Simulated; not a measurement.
# Levels of theory for Y3ScO6 (A-La2O3 sites, Amm2)

All numbers come from an electronic-structure code. (Calculated; non-magnetic; the phase may be known or hypothetical.)

A 10-atom cell of Y3ScO6 built on A-La2O3 (relaxed group Amm2), relaxed with r2SCAN. Space group Amm2 (No. 38), orthorhombic; conventional cell a = 3.649 Å, b = 8.808 Å, c = 8.325 Å, 13.38 Å³ an atom. Around Y lie 7 O at 2.27–2.50 Å; around Sc lie 4 O at 1.97–1.99 Å; around O lie 2 Sc at 1.99 Å and 2 Y at 2.38 Å; around O lie 1 Sc at 1.97 Å and 3 Y at 2.27–2.35 Å; around O lie 4 Y at 2.27–2.34 Å; around Y lie 7 O at 2.31–2.35 Å; around O lie 5 Y at 2.31–2.50 Å.

```
Y Sc O
1.0
     6.05743    0.00000    0.16157
     0.00000    3.64950    0.00000
     0.17990    0.00000    6.05693
Y Sc O
3 1 6
Direct
  0.85332 0.50000 0.31388
  0.73828 0.00000 0.81172
  0.23612 0.50000 0.69668
  0.34269 0.00000 0.20731
  0.24737 0.50000 0.30263
  0.66812 0.00000 0.19792
  0.93570 0.50000 0.93923
  0.35208 0.00000 0.88188
  0.61077 0.50000 0.61430
  0.01554 0.00000 0.53446
```

Relaxed lattice by functional, symmetry kept:
```json
{"functional": "PBE", "k mesh": "4×6×4", "a (Å)": "3.660", "b (Å)": "8.866", "c (Å)": "8.383", "volume (Å³/atom)": "13.60"}
{"functional": "r2SCAN", "k mesh": "4×6×4", "a (Å)": "3.649", "b (Å)": "8.808", "c (Å)": "8.325", "volume (Å³/atom)": "13.38"}
```

Band edges at fixed r2SCAN geometry:
```
  level  k mesh  gap (eV)      kind                     edges  least direct gap (eV)       rough cost
    PBE   4×8×4      3.96  indirect           Δ₀–Γ (0.30) → R                   4.13  80 core-seconds
PBE+SOC   4×8×4      3.96  indirect  Δ₀–Γ (0.34) → S–R (0.98)                   4.14   5 core-minutes
 r2SCAN   4×8×4      4.43  indirect  Δ₀–Γ (0.34) → S–R (0.98)                   4.65  80 core-seconds
  HSE06   4×4×4      5.50  indirect           Δ₀–Γ (0.34) → R                   5.71  19 core-minutes
   PBE0   4×4×4      6.25  indirect  Δ₀–Γ (0.34) → S–R (0.98)                   6.47  19 core-minutes
```
PBE: smearing of 0.02 eV; the others have fixed occupations.
Wave cutoffs: 420 eV, 500 eV (r2SCAN).
Points off the special ones are mesh points or PBE's searched band edges, reused at the other levels.
Costs come from shared machines and give only the order; PBE's includes the band path. The runs had 4 threads of Arm Neoverse V1 (shared host).

With HSE06 the valence top lies at Δ₀–Γ (0.34 of the way from Δ₀) and the conduction bottom at R, 5.50 eV higher; the smallest vertical gap, at Γ, is 5.71 eV. Spin-orbit coupling changes the PBE gap by 0.00 eV, to 3.96 eV.

r2SCAN covers 30 % of the step from PBE to HSE06, while HSE06 needs about 14 times r2SCAN's rough cost (on a coarser mesh). For gaps to 0.1 eV, spin-orbit coupling (up to 0.01 eV here) can be left out. Among these functionals the gap stays indirect.

r2SCAN (ground state on 4×6×4): The electronic dielectric tensor ε∞ is a tensor with principal values 3.97, 4.08, 4.18. Born charges, averaged over directions: Y +3.59 to +3.81, Sc +3.53, O -2.51 to -2.39 e.

Only the levels marked +SOC include spin-orbit coupling.

The meshes of the hybrids are coarse, so their gaps aren't converged to the digits shown.
